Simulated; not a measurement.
# Structure relaxation of Cs3Br

Theory: DFT PBE, scalar-relativistic, plane waves, PAW. Cutoff 420 eV, Γ-centred k mesh, Gaussian smearing, no spin polarisation in the final step.

Cs3Br was placed on the Na3As structure type (P6_3/mmc, No. 194), with Br in place of As, Cs in place of Na, at a guessed volume.

```
CELL_PARAMETERS angstrom
6.33270 0.00000 0.00000
-3.16635 5.48428 0.00000
0.00000 0.00000 11.06338
ATOMIC_POSITIONS crystal
Cs 0.00000 0.00000 0.25000
Cs 0.00000 0.00000 0.75000
Cs 0.33333 0.66667 0.58330
Cs 0.66667 0.33333 0.08330
Cs 0.33333 0.66667 0.91670
Cs 0.66667 0.33333 0.41670
Br 0.33333 0.66667 0.25000
Br 0.66667 0.33333 0.75000
```

Cell and atoms relax at zero pressure; the relaxation can't lower the symmetry of the start.

The zero of energy is the elements' standard structures at the same level; no fitted shifts are applied.

(1) Which crystal results?

(2) What are its volume, energy, density and gap?

Results:

(1) It keeps P6_3/mmc (No. 194). The result has the Na3As structure. Conventional cell: a = 7.949 Å, c = 12.608 Å. Around Cs on Wyckoff site b (2 atoms of the primitive cell) lie 3 Br at 4.59 Å; Cs on Wyckoff site f (4 atoms of the primitive cell) has 1 Br at 3.40 Å; Br has 2 Cs at 3.40 Å.

```xyz
8
Lattice="7.9488 0.0000 0.0000 -3.9744 6.8839 0.0000 0.0000 0.0000 12.6084" Properties=species:S:1:pos:R:3 pbc="T T T"
Cs    0.0000    0.0000    3.1521
Cs    0.0000    0.0000    9.4563
Cs    0.0000    4.5893    6.5545
Cs    3.9744    2.2946    0.2503
Cs    0.0000    4.5893   12.3582
Cs    3.9744    2.2946    6.0540
Br    0.0000    4.5893    3.1521
Br    3.9744    2.2946    9.4563
```

(2) The volume per atom is 86.24 Å³. The density is 2.30 g/cm³, the energy over the elements is -0.70 eV/atom and the gap on the 6×6×4 mesh is 0 eV (a metal).

The final run used a 6×6×4 mesh on its 8-atom cell and 0.10 eV smearing. For metals, differences of a few meV/atom aren't resolved. A structure relaxed within its symmetry needn't be a true minimum.

Cost: 3 runs of about 11 core-minutes in all, on Arm Neoverse V2 (shared hosts).